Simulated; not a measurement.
## zincblende-structured ThP

Method: r²SCAN, scalar-relativistic; no spin polarisation; PAW, 500 eV, 10×10×10 k-mesh, Gaussian smearing of 0.05 eV. The datasets are the program's generated set soft_2.

```cif
data_structure
_symmetry_space_group_name_H-M 'F-43m'
_symmetry_Int_Tables_number 216
_cell_length_a 6.4443
_cell_length_b 6.4443
_cell_length_c 6.4443
_cell_angle_alpha 90.000
_cell_angle_beta 90.000
_cell_angle_gamma 90.000
_cell_volume 267.63
loop_
_atom_site_label
_atom_site_type_symbol
_atom_site_symmetry_multiplicity
_atom_site_Wyckoff_symbol
_atom_site_fract_x
_atom_site_fract_y
_atom_site_fract_z
_atom_site_occupancy
Th1 Th 4 a 0.00000 0.00000 0.00000 1
P1 P 4 d 0.25000 0.25000 0.75000 1
```

The start was a prototype's sites filled with these elements. The Crystallography Open Database lists the compound in space group Fm-3m (rock salt), so this is a trial structure.

The cell above was scaled in volume, its shape and atoms being fixed by the lattice's symmetry. Energies are counted from the cell above.

```json
{"V (Å³/atom)": "32.12", "ΔE (meV/atom)": "13.1", "P (GPa)": "3.2"}
{"V (Å³/atom)": "32.78", "ΔE (meV/atom)": "3.3", "P (GPa)": "1.5"}
{"V (Å³/atom)": "33.45", "ΔE (meV/atom)": "0.0", "P (GPa)": "0.1"}
{"V (Å³/atom)": "34.12", "ΔE (meV/atom)": "2.7", "P (GPa)": "-1.3"}
{"V (Å³/atom)": "34.79", "ΔE (meV/atom)": "10.8", "P (GPa)": "-2.5"}
{"V (Å³/atom)": "35.80", "ΔE (meV/atom)": "32.0", "P (GPa)": "-4.2"}
```

Q: What do the points give for the equilibrium volume, the bulk modulus and its pressure derivative (third-order Birch–Murnaghan)?

A: V0 = 33.48 Å³/atom, B0 = 71 GPa, B0′ = 3.8.

B0·V0 = 71.2 GPa × 33.48 Å³ = 14.87 eV/atom sets the scale: near the minimum ΔE ≈ ½ B0 V0 x², with x = V/V0 − 1, and a pressure of 0.7 GPa squeezes the volume by about 1 %. At the ends of the curve: x = −4.1 % predicts 12.3 meV/atom and the run gives 13.1; x = +6.9 % predicts 35.7 meV/atom and the run gives 32.0. The lopsidedness is anharmonic: atoms resist being pushed together more than being pulled apart.

For elements this heavy, spin–orbit coupling would shift levels and gaps; it isn't included here. The cell is a metal with an odd number of electrons, and spin polarisation wasn't tried.

Timing: 6 of the runs behind this (r2SCAN single point; inputs of 2 atoms) took 13 to 68 s of wall time each (median 14 s), on 2 threads (processor not recorded). The program was a development build.
